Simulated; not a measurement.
Is this In2SbAs stable against decomposition?

These are results of an electronic-structure code, DFT PBE, scalar-relativistic, plane waves, PAW, not measurements. Settings: cutoff 420 eV, Γ-centred meshes spaced at most about 0.3 Å⁻¹, and about 0.25 Å⁻¹ or finer for metals (2π included), Gaussian smearing. No spin polarisation.

Energies over the elements count from the elements' standard structures at the same level, with no fitted energy shifts.

These are static total energies at zero pressure. Spin–orbit coupling, which can matter for Sb, is left out. The reference form of As is held partly by dispersion forces, which this level lacks.

The competitors are the elements and 9 reference phases of this chemical system (from databases or known types, among them In2Sb, In2SbAs, In3As, In3Sb, In5Sb3, InAs, InSb, InSb3), relaxed at the same level; other known phases may be missing.

The candidate was reached from: As/Sb ordered on a cell of InSb.

```cif
data_structure
_symmetry_space_group_name_H-M 'Pmm2'
_symmetry_Int_Tables_number 25
_cell_length_a 5.5080
_cell_length_b 5.7795
_cell_length_c 3.2587
_cell_angle_alpha 90.000
_cell_angle_beta 90.000
_cell_angle_gamma 90.000
_cell_volume 103.74
loop_
_atom_site_label
_atom_site_type_symbol
_atom_site_symmetry_multiplicity
_atom_site_Wyckoff_symbol
_atom_site_fract_x
_atom_site_fract_y
_atom_site_fract_z
_atom_site_occupancy
In1 In 1 a 0.00000 0.00000 0.08419 1
In2 In 1 d 0.50000 0.50000 0.76591 1
Sb1 Sb 1 b 0.00000 0.50000 0.33521 1
As1 As 1 c 0.50000 0.00000 0.81469 1
```

The lowest competing mixture at this composition:

| phase | space group | source | share of atoms | ΔE_f (eV/atom) |
| --- | --- | --- | --- | --- |
| InAs | F-43m (No. 216) | COD | 0.5000 | -0.244 |
| InSb | F-43m (No. 216) | COD | 0.5000 | -0.128 |

**Question.** What are the hull's energy here, the candidate's formation energy and its margin?

**Answer.** The hull lies at -0.186 eV/atom, the weighted sum of the last column. The candidate has 0.045 eV/atom, which is 0.23 eV/atom above it. The candidate matches no cell in the subsets of the Crystallography Open Database and the Materials Project at hand. A phase this far over the hull is unlikely to be made.
